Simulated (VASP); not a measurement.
The system is AlGaN2.

```
Al Ga N
1.0
    -2.92265    2.92265    3.82281
     2.92265   -2.92265    3.82281
     2.92265    2.92265   -3.82281
Al Ga N
2 2 4
Cartesian
  0.0000 0.0000 3.8228
  0.0000 0.0000 0.0000
  0.0000 0.0000 1.9334
  0.0000 0.0000 5.7122
  1.9883 1.9883 0.0000
  0.9343 0.9343 3.8228
  0.9343 -0.9343 3.8228
  -0.9343 0.9343 3.8228
```

The cell was built by a generator and needn't be a form met in nature.

- Program: VASP 6.6.1
- Task: relaxation of cell and atoms
- Functional: PBE
- Potentials or basis: VASP PAW PBE potentials, release 64 (Al, Ga_d, N)
- Cutoff: 520 eV
- k mesh: 4 × 4 × 4
- Occupations: gaussian, width 0.15 eV
- Spin: no spin polarisation

At the start: pressure 98.5 GPa; volume 16.33 Å³/atom.

Problem. Where does the relaxation end?

Solution. Over 15 steps the energy falls by 4759.6 meV/atom and the volume is 17.10 Å³/atom (+4.7 %); space group P4/mmm (No. 123, to 0.05 Å).

Step by step:
| step | energy change (eV) | largest force (eV/Å) | pressure (GPa) | volume (Å³) |
| --- | --- | --- | --- | --- |
| 1 | 0.0000 | 36.5371 | 98.53 | 130.62 |
| 2 | 78.3247 | 20.1616 | 1.19 | 426.60 |
| 3 | 200.1287 | 0.8385 | -7.62 | 324.67 |
| 4 | -23.0226 | 2.2679 | -8.76 | 308.79 |
| 5 | -24.9697 | 2.2784 | -8.97 | 253.04 |
| 6 | -26.8032 | 2.0075 | -4.39 | 185.16 |
| 7 | -27.6807 | 1.3736 | 3.62 | 156.31 |
| 8 | -35.7553 | 0.5581 | -13.86 | 172.39 |
| 9 | -35.8517 | 0.5587 | -13.99 | 172.87 |
| 10 | -37.9506 | 0.6199 | 0.22 | 138.31 |
| 11 | -37.9662 | 0.6670 | -1.63 | 140.34 |
| 12 | -37.9646 | 0.6548 | -0.77 | 139.73 |
| 13 | -38.0616 | 0.3465 | 0.34 | 136.83 |
| 14 | -38.0618 | 0.3121 | 0.08 | 136.92 |
| 15 | -38.0769 | 0.0340 | 0.01 | 136.78 |

Final structure:
```cif
data_structure
_symmetry_space_group_name_H-M 'P 1'
_symmetry_Int_Tables_number 1
_cell_length_a 6.2562
_cell_length_b 6.2562
_cell_length_c 6.2562
_cell_angle_alpha 130.912
_cell_angle_beta 130.912
_cell_angle_gamma 71.954
_cell_volume 136.78
loop_
_atom_site_label
_atom_site_type_symbol
_atom_site_fract_x
_atom_site_fract_y
_atom_site_fract_z
_atom_site_occupancy
Al1 Al 0.50000 0.50000 0.00000 1
Al2 Al 0.00000 0.00000 0.00000 1
Ga1 Ga 0.24911 0.24911 0.00000 1
Ga2 Ga 0.75089 0.75089 0.00000 1
N1 N 0.25007 0.25007 0.50015 1
N2 N 0.74993 0.74993 0.49985 1
N3 N 0.25007 0.74993 0.00000 1
N4 N 0.74993 0.25007 0.00000 1
```

Caveat: the k mesh is coarse (spacing up to 0.38 Å⁻¹), so the values aren't converged.

The PBE cell relaxation behind this (8 atoms in its input) took 2.6 min (wall time) on 4 MPI ranks of Intel Xeon 6975P-C (Granite Rapids). Command: `mpirun -np 4 vasp_std > vasp.out`. The host was shared, so the time is rough.
